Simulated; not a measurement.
# Infrared modes and screening in SnO2 (monoclinic HfO2 sites, Pbcn)

Perturbation theory with PBEsol on the PBEsol cell, ground state and force constants on a 4×4×4 mesh. Simulation only: spin-unpolarised, and no claim that this is the phase found in nature.

Space group Pbcn (No. 60), orthorhombic; conventional cell a = 4.743 Å, b = 5.751 Å, c = 5.248 Å, 11.93 Å³ an atom. Sn is surrounded by 6 O at 2.04–2.11 Å; O is surrounded by 3 Sn at 2.04–2.11 Å.

```
Sn O
1.0
     5.23116    0.00000    0.42457
     0.00000    4.74309    0.00000
    -0.46523    0.00000    5.73228
Sn O
4 8
Direct
  0.25000 0.50000 0.66645
  0.75000 0.00000 0.83355
  0.75000 0.50000 0.33355
  0.25000 0.00000 0.16645
  0.42229 0.76911 0.89445
  0.57771 0.26911 0.60555
  0.57771 0.23089 0.10555
  0.42229 0.73089 0.39445
  0.07771 0.26911 0.39445
  0.92229 0.76911 0.10555
  0.92229 0.73089 0.60555
  0.07771 0.23089 0.89445
```

Optical modes without the longitudinal term:

| ω (cm⁻¹) | degeneracy | IR intensity, summed over the level ((D/Å)²/amu) |
| --- | --- | --- |
| 136 | 1 | 0.00 |
| 142 | 1 | 0.00 |
| 159 | 1 | 4.67 |
| 159 | 1 | 0.00 |
| 188 | 1 | 0.08 |
| 189 | 1 | 0.00 |
| 194 | 1 | 0.00 |
| 213 | 1 | 18.22 |
| 216 | 1 | 0.00 |
| 249 | 1 | 0.00 |
| 268 | 1 | 24.01 |
| 279 | 1 | 0.00 |
| 294 | 1 | 0.00 |
| 296 | 1 | 0.00 |
| 301 | 1 | 3.51 |
| 326 | 1 | 0.00 |
| 377 | 1 | 0.00 |
| 404 | 1 | 31.35 |
| 434 | 1 | 0.00 |
| 480 | 1 | 0.00 |
| 491 | 1 | 0.00 |
| 498 | 1 | 45.90 |
| 499 | 1 | 16.97 |
| 506 | 1 | 0.00 |
| 524 | 1 | 34.45 |
| 541 | 1 | 0.00 |
| 569 | 1 | 35.12 |
| 613 | 1 | 0.00 |
| 628 | 1 | 4.01 |
| 640 | 1 | 0.00 |
| 645 | 1 | 0.00 |
| 685 | 1 | 0.00 |
| 713 | 1 | 0.00 |

The zone-centre optical frequencies run from 136 to 713 cm⁻¹, none imaginary (the rest of the zone wasn't tested). The long-range field leaves the highest mode where it is. By the program's warning the force constants, and with them frequencies and ε⁰, aren't converged on this mesh. Of the real levels 11 are infrared active, the strongest at 498 cm⁻¹.

The clamped-ion dielectric constant comes out as 4.92, 4.77 and 4.81 along x, y and z. With the ions relaxed, ε⁰ is 13.0, 13.4 and 12.7 along x, y and z. Born charges, averaged over directions: Sn +4.31, O -2.16 e. The program notes that the ground state's band table doesn't vouch for all the bands that the response reads.

For comparison, on the r2SCAN cell the mean ε∞ is 4.21 with r2SCAN (ground state on 4×4×4; least gap 2.07 eV).

Spin-orbit coupling is left out, which matters wherever the heavy atoms make up the band edges.

Run times: 7 timed runs behind this needed 7.3 s to 4.5 min of wall time each (median 52 s), on one NVIDIA H100 GPU, with 2 threads of AMD EPYC 7R13 (Zen 3). For example: PBE band structure (12 atoms), 7.3 s; r2SCAN relaxation (12 atoms), 32 s; r2SCAN single point (12 atoms), 32 s; PBEsol relaxation (12 atoms), 52 s; PBEsol phonon run, 1.8 min; PBE relaxation (12 atoms), 4.5 min. This isn't a like-for-like benchmark. The hosts were shared, so the times are rough. The program was a development build.
